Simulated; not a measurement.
input.yaml

```yaml
crystal:
  lattice:
    - [8.0473538761, 0.0, 0.0]
    - [0.0, 8.0473538761, 0.0]
    - [0.0, 0.0, 8.0473538761]
  atoms:
    - { symbol: K, position: [1.0, 0.0, 1.0] }
    - { symbol: K, position: [0.5, 0.5, 0.5] }
    - { symbol: K, position: [0.25, 1.0, 0.5] }
    - { symbol: K, position: [0.75, 1.0, 0.5] }
    - { symbol: K, position: [0.5, 0.25, 1.0] }
    - { symbol: K, position: [0.5, 0.75, 1.0] }
    - { symbol: K, position: [0.0, 0.5, 0.25] }
    - { symbol: K, position: [0.0, 0.5, 0.75] }
hamiltonian:
  xc: lda
  pseudopotentials:
    kind: paw
    paw:
      K: "pseudopotentials/K.paw"
basis:
  ecutwfc: 420
  fft_grid_basis: typed
kpoints:
  mp_grid: { grid: [4, 4, 4], shift: [0, 0, 0] }
magnetization:
  spin_polarized: false
scf:
  occupations: { method: fermi_dirac, width: 0.1 }
```

Terminal output

```
Warning: the record states the generating functional pbe (its physics header spells it `PBE`), which answers neither for hamiltonian.xc's functional nor for the lda family's — results may be inconsistent (PPs are generated against a specific XC)
Engine: dft, x86_64-unknown-linux-gnu
Pseudopotentials: kind: paw
Pseudopotential: K, paw, valence charge 9, recommended cutoff 420 eV (normal) 
Functional definition: SPW92
  exchange = slater_x
  correlation = pw_c
Crystal: 8 atoms, lattice volume = 521.146 Å³
Basis set: ecut = 420 eV, 10131 PW (Γ)
Bands: 44, of which v1, the nominal top of the filled ones, is band 36 counted from 1 (35 counted from 0)
Symmetry: 48 space group operations
Space group: Pm-3n (ITA 223), of the structure as read, at distance tolerance 8.0e-5 Å
k-points: 10 of 64
Non-local potential: K, projectors of the file, l = 0: 3, l = 1: 2, l = 2: 2
PAW form: soft (Blöchl's): semilocal exchange-correlation on the pseudo side does not see the compensation charge
PAW frozen core: K, regenerated for the run's functional, and the local potential with it (the file was generated under x = pbe(κ = 0.804, μ = 0.2195149727645171), c = pbe(β = 0.06672455060314922))
PAW one-centre angular grid: K, 110 points (default); XC on 64 Gauss nodes
Initial density: superposition of atomic densities (neutral atoms: chi_scale 0, normalization atom), corrected by the library's trained network
Initial wavefunctions: pseudopotential atomic-orbital guess
Functional: x = slater, c = lda
SCF iter   1: F=—  HF=-11970.024207 eV  |F-HF|=—  |Δ(HF+E_count)|=         —  Δρ=3.45e-3  dr2=2.20e-2  ethr=1.77e-3  ⟨swp⟩=12.5  Hψ=2176  notcnv=0
SCF iter   2: F=—  HF=-11970.023604 eV  |F-HF|=—  |Δ(HF+E_count)|=   6.03e-4  Δρ=1.91e-3  dr2=8.04e-3  ethr=3.05e-5  ⟨swp⟩=1.3  Hψ=531  notcnv=0
SCF iter   3: F=—  HF=-11970.022976 eV  |F-HF|=—  |Δ(HF+E_count)|=   6.28e-4  Δρ=2.02e-4  dr2=3.56e-4  ethr=1.12e-5  ⟨swp⟩=2.4  Hψ=594  notcnv=0
SCF iter   4: F=—  HF=-11970.023071 eV  |F-HF|=—  |Δ(HF+E_count)|=   9.47e-5  Δρ=7.15e-5  dr2=7.40e-5  ethr=4.95e-7  ⟨swp⟩=2.0  Hψ=482  notcnv=0
SCF iter   5: F=—  HF=-11970.023411 eV  |F-HF|=—  |Δ(HF+E_count)|=   3.40e-4  Δρ=2.10e-5  dr2=3.66e-6  ethr=1.03e-7  ⟨swp⟩=2.0  Hψ=490  notcnv=0
SCF iter   6: F=—  HF=-11970.023412 eV  |F-HF|=—  |Δ(HF+E_count)|=   1.04e-6  Δρ=4.07e-6  dr2=1.46e-7  ethr=5.09e-9  ⟨swp⟩=3.2  Hψ=799  notcnv=0
SCF iter   7: F=-11970.023412 eV  HF=-11970.023412 eV  |F-HF|=3.93e-9  |Δ(HF+E_count)|=   5.25e-8  Δρ=1.34e-6  dr2=2.09e-8  ethr=1.39e-10  ⟨swp⟩=2.2  Hψ=845  notcnv=0
SCF 1 converged in 7 iterations: F = -11970.023412 eV  dr2 = 2.09e-8
SCF converged after 7 iterations
Free energy (F): -11970.023412 eV
Harris-Foulkes:  -11970.023412 eV  (|F-HF|=3.93e-9)
Internal energy: -11969.857780 eV  (E = F + TS)
E sigma→0 (E₀):  -11969.940596 eV
Entropy (-TS):   -0.165632 eV (-20.704 meV/atom)
Fermi energy:    2.096710 eV
--- Per-component energies (eV) ---
  E_band       = -1109.468114
  E_kinetic    = 2015.209028
  E_local      = -5843.260849  (includes V_loc(G=0)·N_el)
  E_nonlocal   = 126.377317
  E_hartree    = 2064.560516
  E_xc         = -1051.483707
  E_vxc        = -1292.126780  (∫ρ·V_xc dr)
  E_paw        = -5941.935928  (= ΣΔE_a)
  E_vpaw       = -244.787334  (= ΣTr[D̂ρ^β])
  E_aug_tail   = -0.000025  (compensation charges beyond the density's cutoff)
  E_ewald      = -3341.384131
  E_core_change = 2.060000  (= ΣΔE_core)
  E_smearing   = -0.165632  (= −TS)
  E_closure    = 0.000000  (closes the sum)
  Σ components = -11970.023412   (vs F -11970.023412, Δ=0.00e0)
```

The run behind this (8 atoms in its input) took 7.2 s of wall time on 2 threads (processor not recorded). The program was a development build.
